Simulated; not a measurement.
An input:

```yaml
crystal:
  lattice:
    - [14.0, 0.0, 0.0]
    - [0.0, 14.4, 0.0]
    - [0.0, 0.0, 14.8]
  atoms:
    - { symbol: K, position: [0.5, 0.5, 0.5], spin: 1.0 }
  symmetry: { detect: false, time_reversal: true }
hamiltonian:
  xc: pbesol
  pseudopotentials:
    kind: paw
    paw:
      K: "pseudopotentials/K.paw"
basis:
  ecutwfc: 420
  fft_grid_basis: typed
kpoints:
  mp_grid: { grid: [1, 1, 1], shift: [0, 0, 0] }
magnetization:
  spin_polarized: true
scf:
  occupations: { method: fermi_dirac, width: 0.01 }
```

Terminal output

```
Warning: the record states the generating functional pbe (its physics header spells it `PBE`), which answers neither for hamiltonian.xc's functional nor for the pbesol family's — results may be inconsistent (PPs are generated against a specific XC)
Engine: dft, aarch64-unknown-linux-gnu
Pseudopotentials: kind: paw
Pseudopotential: K, paw, valence charge 9, recommended cutoff 420 eV (normal) 
Functional definition: PBEsol
  exchange = pbesol_x
  correlation = pbesol_c
Crystal: 1 atoms, lattice volume = 2983.680 Å³
Basis set: ecut = 420 eV, 58327 PW (Γ)
Bands: 9, of which v1, the nominal top of the filled ones, is band 5 counted from 1 (4 counted from 0)
Symmetry: 1 space group operations
k-points: 1
Non-local potential: K, projectors of the file, l = 0: 3, l = 1: 2, l = 2: 2
PAW form: soft (Blöchl's): semilocal exchange-correlation on the pseudo side does not see the compensation charge
PAW frozen core: K, regenerated for the run's functional, and the local potential with it (the file was generated under x = pbe(κ = 0.804, μ = 0.2195149727645171), c = pbe(β = 0.06672455060314922))
PAW one-centre angular grid: K, 110 points (default); XC on 64 Gauss nodes
Initial density: superposition of atomic densities (neutral atoms: chi_scale 0, normalization atom)
Starting moments: Σ|m| = 1 μB on 1 of 1 site
Initial wavefunctions: pseudopotential atomic-orbital guess
Functional: x = pbesol(κ = 0.804, μ = 0.12345679012345678), c = pbesol(β = 0.046)
iter 1 solved again at ethr=9.33e-5 eV; its pass at ethr=3.10e-3 eV (dr2=8.40e-3 eV) is discarded
SCF iter   1: F=—  HF=-1514.783058 eV  |F-HF|=—  |Δ(HF+E_count)|=         —  Δρ=3.95e-3 (↑3.95e-3 ↓3.54e-3)  dr2=8.13e-3  dr2_m=3.83e-1  M=0.998 μB ∫|m|=0.999 μB  β_m=0.30  ethr=9.33e-5  ⟨swp⟩=2.5  Hψ=215  notcnv=0
spin=Collinear: Resta preconditioning applied to the charge; magnetization (m = ρ↑ − ρ↓) channel mixes plain (no charge-response kernel on spin).
SCF iter   2: F=—  HF=-1514.941197 eV  |F-HF|=—  |Δ(HF+E_count)|=   1.58e-1  Δρ=2.77e-3 (↑2.77e-3 ↓2.58e-3)  dr2=2.50e-3  dr2_m=1.96e-1  M=1.000 μB ∫|m|=1.001 μB  β_m=0.30  ethr=9.03e-5  ⟨swp⟩=3.0  Hψ=33  notcnv=0
spin-set hold released at iteration 2 (site moments show no strong build): the magnetisation degrees of freedom join the quasi-Newton model from the next iteration; the mixer history was kept
SCF iter   3: F=—  HF=-1515.018597 eV  |F-HF|=—  |Δ(HF+E_count)|=   7.74e-2  Δρ=1.92e-3 (↑1.90e-3 ↓1.92e-3)  dr2=1.16e-4  dr2_m=9.97e-2  M=1.000 μB ∫|m|=1.000 μB  β_m=0.06  ethr=2.78e-5  ⟨swp⟩=4.0  Hψ=47  notcnv=0
SCF iter   4: F=—  HF=-1515.044971 eV  |F-HF|=—  |Δ(HF+E_count)|=   2.64e-2  Δρ=1.58e-3 (↑1.53e-3 ↓1.58e-3)  dr2=1.54e-4  dr2_m=6.60e-2  M=1.000 μB ∫|m|=1.001 μB  β_m=0.30  ethr=1.29e-6  ⟨swp⟩=3.0  Hψ=45  notcnv=0
SCF iter   5: F=—  HF=-1515.092559 eV  |F-HF|=—  |Δ(HF+E_count)|=   4.76e-2  Δρ=3.39e-4 (↑3.34e-4 ↓3.39e-4)  dr2=5.25e-5  dr2_m=3.08e-3  M=1.000 μB ∫|m|=1.001 μB  β_m=0.67  ethr=1.29e-6  ⟨swp⟩=6.5  Hψ=71  notcnv=0
SCF iter   6: F=—  HF=-1515.096813 eV  |F-HF|=—  |Δ(HF+E_count)|=   4.25e-3  Δρ=2.61e-5 (↑2.47e-5 ↓2.61e-5)  dr2=2.69e-5  dr2_m=1.48e-5  M=1.000 μB ∫|m|=1.002 μB  β_m=0.83  ethr=5.84e-7  ⟨swp⟩=7.0  Hψ=76  notcnv=0
SCF iter   7: F=—  HF=-1515.097278 eV  |F-HF|=—  |Δ(HF+E_count)|=   4.65e-4  Δρ=3.01e-6 (↑1.44e-6 ↓3.01e-6)  dr2=4.91e-7  dr2_m=8.39e-8  M=1.000 μB ∫|m|=1.001 μB  β_m=0.87  ethr=2.98e-7  ⟨swp⟩=4.5  Hψ=56  notcnv=0  defer=1
SCF iter   8: F=—  HF=-1515.097289 eV  |F-HF|=—  |Δ(HF+E_count)|=   1.13e-5  Δρ=5.26e-7 (↑5.26e-7 ↓1.65e-7)  dr2=3.04e-8  dr2_m=2.23e-9  M=1.000 μB ∫|m|=1.001 μB  β_m=0.93  ethr=1.11e-9  ⟨swp⟩=3.0  Hψ=39  notcnv=0
SCF iter   9: F=—  HF=-1515.097291 eV  |F-HF|=—  |Δ(HF+E_count)|=   2.07e-6  Δρ=1.08e-7 (↑9.08e-8 ↓1.08e-7)  dr2=9.59e-10  dr2_m=7.75e-11  M=1.000 μB ∫|m|=1.001 μB  β_m=0.89  ethr=3.38e-10  ⟨swp⟩=2.0  Hψ=35  notcnv=0
iter 10 met the thresholds in force, and the SCF goes on: an eigenvalue changes by 6.72 meV, over its tolerance of 0.50 meV (output.eigenvalues, Limitations)
SCF iter  10: F=-1515.097291 eV  HF=-1515.097291 eV  |F-HF|=3.93e-9  |Δ(HF+E_count)|=   3.79e-8  Δρ=5.11e-8 (↑5.11e-8 ↓3.72e-8)  dr2=2.50e-10  dr2_m=6.58e-12  M=1.000 μB ∫|m|=1.001 μB  β_m=0.74  ethr=1.07e-11  ⟨swp⟩=2.5  Hψ=36  notcnv=0
iter 11 met the thresholds in force, and the SCF goes on: an eigenvalue changes by 4.33 meV, over its tolerance of 0.50 meV (output.eigenvalues, Limitations)
SCF iter  11: F=-1515.097291 eV  HF=-1515.097291 eV  |F-HF|=7.18e-10  |Δ(HF+E_count)|=   3.77e-9  Δρ=1.33e-8 (↑1.33e-8 ↓1.01e-8)  dr2=1.89e-11  dr2_m=2.13e-12  M=1.000 μB ∫|m|=1.001 μB  β_m=1.00  ethr=2.78e-12  ⟨swp⟩=1.0  Hψ=64  notcnv=0
Mixer restart at iter 11: flushing history
SCF iter  12: F=-1515.097291 eV  HF=-1515.097291 eV  |F-HF|=2.50e-12  |Δ(HF+E_count)|=  7.41e-10  Δρ=7.71e-9 (↑7.71e-9 ↓7.11e-9)  dr2=8.64e-12  dr2_m=1.07e-13  M=1.000 μB ∫|m|=1.001 μB  ethr=1.00e-12  ⟨swp⟩=1.0  Hψ=55  notcnv=0
SCF 1 converged in 12 iterations: F = -1515.097291 eV  dr2 = 8.64e-12
iteration 12: the least curvature of the free energy that was read at this close is 0.721 (0.949 in the run's own bands): not negative
SCF converged after 12 iterations
an eigenvalue changed by more than its tolerance at an iteration that met the thresholds in force, so the SCF went on 2 times, its first undamped step at iteration 11: the last check found none over its tolerance
Magnetization: 1.0000 μB (5.0000 up, 4.0000 down)
Absolute magnetization: 1.0025 μB (∫|ρ↑−ρ↓|, with the PAW one-centre terms)
Spin contamination: 0.0001 ħ² per cell (⟨S²⟩ above its minimum at these occupations)
Per-site moments (μB) at R_I (Å): [(0.9952608465008014, 5.775)]
Free energy (F): -1515.097291 eV
Harris-Foulkes:  -1515.097291 eV  (|F-HF|=2.50e-12)
Internal energy: -1515.097291 eV  (E = F + TS)
E sigma→0 (E₀):  -1515.097291 eV
Fermi energy:    -1.921501 eV
--- Per-component energies (eV) ---
  E_band       = -183.965938
  E_kinetic    = 251.145919
  E_local      = -1286.161008  (includes V_loc(G=0)·N_el)
  E_nonlocal   = 14.017180
  E_hartree    = 513.398760
  E_xc         = -130.930929
  E_vxc        = -160.320338  (∫ρ·V_xc dr)
  E_paw        = -761.827966  (= ΣΔE_a)
  E_vpaw       = -29.445198  (= ΣTr[D̂ρ^β])
  E_aug_tail   = -0.000003  (compensation charges beyond the density's cutoff)
  E_ewald      = -114.847129
  E_core_change = 0.107885  (= ΣΔE_core)
  E_smearing   = -0.000000  (= −TS)
  E_closure    = -0.000000  (closes the sum)
  Σ components = -1515.097291   (vs F -1515.097291, Δ=0.00e0)
--- Band table (eV) ---
  k-point 0 ↑: bands = ["-35.0683", "-18.6142", "-18.6142", "-18.6142", "-2.4202", "-0.8084", "-0.8031", "-0.7968", "-0.2199"]
  k-point 0 ↓: bands = ["-35.0198", "-18.5384", "-18.5383", "-18.5383", "-1.4228", "0.2466", "0.3835", "0.3964", "0.4105"]
```

Command:

```sh
dft run input.yaml --threads 4 --pin off --max-ram 8192MiB --backend cpu --events-out ev --progress --plain --runs-dir out
```

On 4 threads of Arm Neoverse V2 (shared host) this took about 8 s of wall time and 30 s of CPU time, with 1.5 GiB at the peak.
